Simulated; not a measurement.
**Two states of EuMn2As2**

```
As Eu Mn
1.0
     2.19402    3.69727    0.02048
    -2.11078    3.64921   -0.00892
     0.04955    0.01124    7.19657
As Eu Mn
2 1 2
Cartesian
  -0.0798 2.5615 2.1105
  0.3678 4.8490 5.4680
  -1.8788 3.8131 7.0421
  -0.4758 2.2448 4.5658
  -0.0269 5.0907 2.4606
```

Method: PBE; PAW, plane waves to 420 eV, 5×5×3 (shifted by 0, 0, 0.5 steps) mesh, cold occupations (width 0.2192 eV), atoms fixed.

State A: Eu3 up, Mn4 up, Mn5 down (collinear spin). State B: Eu3 up, Mn4 down, Mn5 up (collinear spin).

Q: Compare the two self-consistent states.

A: State A is lower by 5.7 meV an atom at zero smearing; in free energy at this smearing B lies +6.8 meV an atom from A. So small a gap isn't resolved on this mesh where a state is a metal.

```tsv
state	free energy (meV/atom)	largest moment in a small sphere (μB)	net moment (μB/cell)	gap on mesh (eV)	pressure (GPa)	largest force (eV/Å)
A	0.0	6.65	6.51	metal	6.3	9.29
B	6.8	6.60	7.29	metal	6.2	9.17
```

Origin: a strained cell with displaced atoms, so it need not be a known compound. Caveats: the k mesh is coarse if the cell is a metal; atoms or cell far from equilibrium; wide smearing; f shells without a U or exact exchange are poorly placed.

Of two timed runs behind this (inputs of 5 atoms), the shorter needed 2.1 min of wall time and the longer 2.5 min, on one thread (processor not recorded). The program was a development build.
